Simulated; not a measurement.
A crystal relaxed with r2SCAN in a plane-wave code has space group R-3m:H (No. 166) and a = 3.900 Å, c = 21.856 Å.

```csv
atom,site,x,y,z
K,3a,0.0000,0.0000,0.0000
In,3b,0.6667,0.3333,0.8333
Xx,6c,0.3333,0.6667,0.8986
```

The r2SCAN gap is indirect, 2.50 eV (k = (0.062, 0.216, 0.216) to Γ), below the direct gap of 2.68 eV at Γ. With LDA the valence top lies at k = (0.062, 0.216, 0.216) and the conduction bottom at Γ, 1.68 eV higher; the smallest vertical gap, at Γ, is 1.86 eV. Meshes: r2SCAN 8×8×8, LDA 8×8×8.

Task: Which element is Xx?
A. Te
B. S
C. O
D. Se

Result: B. Xx is S: KInS2 as one 4-atom ordering (R-3m) on the rocksalt lattice. K is surrounded by 6 S at 3.16 Å; In is surrounded by 6 S at 2.67 Å; S is surrounded by 3 In at 2.67 Å and 3 K at 3.16 Å.

Simulation only: spin-unpolarised, and no claim that this is the phase found in nature.

Spin-orbit coupling is left out, which matters wherever the heavy atoms make up the band edges.

Where an edge lies off the special points, it is a point of the mesh or the k point where a search put PBE's edge or least direct gap, reused for the other functionals, whose own edges may lie a little apart.

Coordinates of k points refer to the reciprocal vectors of the primitive cell of the runs.

Wall times with 4 atoms in the input: PBE band structure, 6.6 s; LDA single point, 7.5 s; r2SCAN single point, 11 s; PBE relaxation, 24 s; r2SCAN relaxation, 50 s. They ran on 2 threads of Intel Xeon Platinum 8259CL (Skylake/Cascade Lake). The times give a sense of scale, and aren't a controlled comparison. The hosts were shared, so the times are rough. The program was a development build.
